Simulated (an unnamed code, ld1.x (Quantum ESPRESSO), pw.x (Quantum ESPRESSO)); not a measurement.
From atom to crystal: TM potential for magnesium (Mg)

```json
{
  "Element": "magnesium",
  "Generator": "ld1.x (Quantum ESPRESSO) 7.5",
  "Type": "norm-conserving Troullier–Martins (Kleinman–Bylander form)",
  "Functional": "PBEsol",
  "Relativity": "scalar-relativistic",
  "Frozen core": "[Ne]",
  "Valence charge": "2",
  "Reference configuration": "3s2 3p0",
  "Partial waves": "3s (bound): rc 2.30 bohr; 3d channel at 0.45 Ry: rc 2.05 bohr; 3p (bound, empty): rc 2.60 bohr",
  "Local potential": "the p channel",
  "Core correction": "Bessel-smoothed model core, default radius (core density twice the valence density)"
}
```

Atomic tests: cutoffs needed: 6 Ry and 18 Ry (the cutoffs (Ry, on a coarse ladder) from which the occupation-weighted sum of valence levels, in a spherical-Bessel basis at the reference potential, stays within 10 and 1 mRy of its value at 400 Ry); ghost test: no extra level below or beside the all-electron valence levels (s, d, p, f tested) (spherical-Bessel basis up to 400 Ry, 20 bohr box); largest excitation error: -14 meV (all-electron minus pseudo) for 3s0 3p2, out of 5 test configurations.

Crystal test: fcc Mg in pw.x 7.5, no spin, 13³ k-points, Fermi–Dirac smearing 0.01 Ry, cutoffs 50/200 Ry. The reference is all-electron LAPW (unnamed code) with the same functional, mesh and smearing; V0 and B0 come from Birch–Murnaghan fits to the pressures at five volumes. Errors are pseudo minus all-electron; Δ is the rms difference of the E(V) curves that follow from these fits, minima aligned, over ±6 % about the mean V0. Mesh and smearing are coarse, so the numbers serve the comparison and aren't converged zero-temperature values; the lattice is a test structure that the element need not adopt.

```
V (Å³/atom)  P all-electron (GPa)  P pseudo (GPa)
     21.593                  2.02            1.93
     22.161                  0.93            0.84
     22.729                 -0.03           -0.11
     23.297                 -0.89           -0.96
     23.865                 -1.64           -1.70
```

All-electron: a0 = 4.495 Å (V0 = 22.71 Å³/atom), B0 = 36.4 GPa.

Pseudopotential: mean pressure error (GPa): -0.08; a0 (Å): 4.492; a0 error (%): -0.07; B0 error (%): -0.0; Δ (meV/atom): 0.4.

Task: At the middle volume, how do free energy and pressure move when the wave cutoff is lowered (ecutrho kept at four times it)?

Result:

| cutoff (Ry) | shift of F (meV/atom) | shift of P (GPa) |
| --- | --- | --- |
| 22 | +1.8 | -0.06 |
| 30 | +0.3 | -0.01 |
| 40 | +0.1 | -0.01 |

The run at the middle volume (84 k-points, 7 iterations) took about 6.3 s on one core of a shared host (Neoverse-V2, 96 threads, 742 GiB, load 23).
